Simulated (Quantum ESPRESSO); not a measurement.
A run of Quantum ESPRESSO 7.5 is set up as follows.

Contents of pw.in:

```
&CONTROL
  calculation = 'scf'
  prefix = 'pwscf'
  outdir = './tmp'
  pseudo_dir = './pseudo'
  tprnfor = .true.
  tstress = .true.
  disk_io = 'nowf'
/
&SYSTEM
  ibrav = 0
  nat = 2
  ntyp = 2
  ecutwfc = 60
  ecutrho = 440
  nbnd = 19
  occupations = 'smearing'
  smearing = 'fd'
  degauss = 0.00367493
/
&ELECTRONS
  conv_thr = 4d-10
  electron_maxstep = 120
  mixing_beta = 0.5
/
ATOMIC_SPECIES
Pd   106.4200 Pd_ONCV_PBE-1.0.oncvpsp.upf
Te   127.6000 Te_pbe_v1.uspp.F.UPF
CELL_PARAMETERS angstrom
   4.0347723400    0.0000000000    0.0000000000
  -2.0173861700    3.4942153400    0.0000000000
   0.0000000000    0.0000000000    3.9377379000
ATOMIC_POSITIONS crystal
Pd     0.0083410000    0.0032350000   -0.0134340000
Te     0.6516290000    0.3294690000    0.5053500000
K_POINTS automatic
8 8 7 0 0 0
```

Potentials or basis: SSSP 1.3 efficiency PBE.

Command:

```bash
$ OMP_NUM_THREADS=1 pw.x -in pw.in > pw.out
```

(1) Estimate the band gap on the k mesh.

(2) What does it give for the pressure?

Answers

(1) none (metal or under the smearing width).

(2) -10.8 GPa.

The PBE single point behind this (2 atoms in its input) needed 3.4 min (wall time) on one thread of Arm Neoverse V1. The host was shared with other jobs.
